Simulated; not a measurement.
AgSn2: before and after

Theory: DFT PBE, scalar-relativistic, plane waves, PAW. Settings: cutoff 420 eV, Γ-centred meshes no coarser than 0.19 Å⁻¹ for metals and 0.3 Å⁻¹ for insulators (2π included), Gaussian smearing.

The start was the AlB2 type (P6/mmm, No. 191), relaxed within its symmetry. A cell of 6 atoms (2 times the primitive one) was then disturbed at random, relaxed without symmetry and relaxed once more on a fine mesh. The k mesh leaves about 4 meV/atom of noise in metals.

Before:

```
Ag Sn
1.0
     5.28697    0.00000    0.00000
    -2.64348    4.57865    0.00000
     0.00000    0.00000    3.08341
Ag Sn
1 2
Direct
  0.00000 0.00000 0.00000
  0.33333 0.66667 0.50000
  0.66667 0.33333 0.50000
```

After:

```cif
data_structure
_symmetry_space_group_name_H-M 'Cmmm'
_symmetry_Int_Tables_number 65
_cell_length_a 3.3653
_cell_length_b 13.8421
_cell_length_c 3.1816
_cell_angle_alpha 90.000
_cell_angle_beta 90.000
_cell_angle_gamma 90.000
_cell_volume 148.21
loop_
_atom_site_label
_atom_site_type_symbol
_atom_site_symmetry_multiplicity
_atom_site_Wyckoff_symbol
_atom_site_fract_x
_atom_site_fract_y
_atom_site_fract_z
_atom_site_occupancy
Ag1 Ag 2 a 0.00000 0.00000 0.00000 1
Sn1 Sn 4 j 0.50000 0.14613 0.50000 1
```

Problem. Is this a distortion of the same structure or a reconstruction, and what lowers the energy?

Solution. A reconstruction, from P6/mmm (No. 191) to Cmmm (No. 65). Each Ag has on average 4 Ag contacts in place of 2, longer on average (3.08 → 3.27 Å); Ag–Sn bonds form, at 3.07 Å where the closest pair was 3.42 Å apart; each Sn has on average 6 Sn contacts in place of 5, longer on average (3.06 → 3.29 Å).

Problem. What does it gain?

Solution. 114 meV/atom, with the volume going from 24.88 to 24.70 Å³/atom. Against the elements the energy goes from 0.16 to 0.05 eV/atom, so the compound stays hypothetical.

Cost: 4 runs of about 16 core-minutes in all, on Intel Xeon 6975P-C (Granite Rapids) (shared hosts).